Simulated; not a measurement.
Which arrangement of a defect in cubic perovskite LiBaF3 is lowest?

Calculated with an electronic-structure code (density functional theory, PAW, plane waves); no spin–orbit coupling unless a column names it. Supercell Ba8Li9F24, charge 0, a = 7.917 Å, b = 7.917 Å, c = 7.917 Å, α = 90.00°, β = 90.00°, γ = 90.00°, the single k point (¼, ¼, ¼). All starts hold the same atoms, so total energies compare directly. Each was relaxed with PBEsol in a fixed cell; other functionals are single points on PBEsol atoms.

Starts (places in fractions of the cell):
- start 1: Li started at a second open point at (0.500, 0.750, 0.500)
- start 2: an added Li started as a split pair with a Li atom at (0.250, 0.250, 0.250)
- start 3: Li started on a F site and F started in the widest void, 3.43 Å apart at the start at (0.250, 0.250, 0.500; 0.000, 0.000, 0.250)
- start 4: Li started midway between two neighbours at (0.375, 0.375, 0.500)
- start 5: Li started in the widest void at (0.250, 0.500, 0.500)

Problem. Which start is likely to end lowest, and by about how much?

Solution. PBEsol: start 2, start 4 (one structure), by 0.20 eV over the next; r²SCAN: start 2, start 4 (one structure), by 0.09 eV over the next.

```tsv
start	PBEsol energy above the lowest (eV)	r²SCAN energy above the lowest (eV)	moment (μB, PBEsol)	nearest atoms at the end (Å)
start 1	0.20	0.09	1.0	F 1.90, F 1.90, F 1.90, F 1.90
start 2	0.00	0.00	1.0	F 1.71, F 1.71, F 1.79, Li 2.02
start 3	1.30	1.59	1.0	F 1.71, F 1.73, F 1.73, Li 2.01
start 4	0.00	0.01	1.0	F 1.71, F 1.71, F 1.79, Li 2.03
start 5	0.20	0.09	1.0	F 1.90, F 1.90, F 1.90, F 1.90
```

The functionals agree on the lowest. By r²SCAN the Boltzmann weight of the second against the lowest is about 0.4 at 1000 K, before site counts and vibrations. In start 3 an atom moved over 1.2 Å, so the end is another structure than the start's name says.

Nearest atoms count from the first placed atom, else from the first vacant site. Each end is a point of small forces, not tested as a minimum, and a lower structure may exist that no start reached. The ideal cubic host may itself distort, and open points of one kind can be equal by symmetry.

Time and hardware: 11 timed runs behind this (inputs of 41 atoms) took 31 s to 2.7 min of wall time each (median 45 s), on 7 threads of Arm Neoverse V2. For example: r2SCAN single point (5 runs), 31 to 34 s each; PBEsol relaxation (5 runs), 45 s to 1.9 min each. Launch command: `dft run in.yaml --threads 7 --pin off --max-ram 13300MiB --runs-dir r --events-out ev --progress --plain`. This isn't a like-for-like benchmark. The machines were shared, and the program was a development build.
